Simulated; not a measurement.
The calculation used an electronic-structure code, DFT PBE, scalar-relativistic, plane waves, PAW, and for the lanthanide a 4f-in-core norm-conserving potential. Cutoff 770 eV, Γ-centred meshes of about 0.25 Å⁻¹ or finer for metals and 0.3 Å⁻¹ for insulators (2π included), Gaussian smearing. No spin polarisation.

Relaxed structures of ErTl₂Cl₂, with energies over the first row. Coordination counts Cl atoms around Er and Tl (those within 1.25 times the shortest such distance or 1.15 times the sum of covalent radii, 1.27 where that leaves under three; a plus sign parts nearer from farther groups; the shortest distance is added where it exceeds 1.18 times the sum of covalent radii).

```
#    form                    sites  V (Å³/atom)           coordination  ΔE (meV/atom)
1   P-3m1      Er 1a; Tl 2d; Cl 2d         31.0  Er 6, Tl 3 from 4.4 Å              0
2  P4/mmm  Er 1c; Tl 1b, 1d; Cl 2f         34.4  Er 4, Tl 8 from 4.2 Å            104
```

A further structure, relaxed alike:

```
CELL_PARAMETERS angstrom
3.29740 0.00000 0.00000
0.00000 3.29740 0.00000
0.00000 0.00000 15.41601
ATOMIC_POSITIONS crystal
Er 0.50000 0.50000 0.50000
Tl 0.00000 0.00000 0.10636
Tl 0.00000 0.00000 0.89365
Cl 0.00000 0.00000 0.60227
Cl 0.00000 0.00000 0.39773
```

Problem. Place it among the others.

Solution. It falls between rows 1 and 2, 53 meV/atom above row 1, with space group P4/mmm (No. 123) and 33.5 Å³/atom. Counting Cl atoms around Er and Tl, this cell has Er 8, Tl 1+4 from 4.5 Å and row 1 has Er 6, Tl 3 from 4.4 Å. Er is surrounded by 8 Cl at 2.81 Å and 4 Er at 3.30 Å; around Tl lie 5 Tl at 3.28–3.30 Å; around Cl lie 4 Er at 2.81 Å and 5 Cl at 3.15–3.30 Å.

No dispersion correction is applied, so the spacing and binding between layers, chains or molecules are poorly described (P-3m1, P4/mmm at 33.5 Å³/atom), and this can change margins and order among such cells. Spin–orbit coupling, which can matter for Tl, is left out. In P-3m1, P4/mmm at 33.5 Å³/atom, P4/mmm at 34.4 Å³/atom an odd number of valence electrons (the lanthanide is held trivalent, its 4f shell in the core) allows no gap without spin; another valence of the lanthanide, a larger cell or a magnetic state could open one. With atoms moved at random, row 1 ended within 5 meV/atom of its own energy, in a cell of lower symmetry. Other cells relaxed within their symmetry can be saddle points.

The lanthanide is trivalent by construction, without f bands, f moments or other valences.

Wall-clock times, where recorded: PBE cell relaxation (3 runs, 5 atoms), 81 s to 5.9 min each on one thread; PBE phonon run, 14 min on 3 threads. They ran on Arm Neoverse V2. Launch command of the longest: `dft run input.yaml --threads 3 --pin off --max-ram 8448MiB --backend cpu --events-out ev --progress --plain --runs-dir out`. Each time covers all that its run computed. The hosts were shared, so the times are rough. The program was a development build.
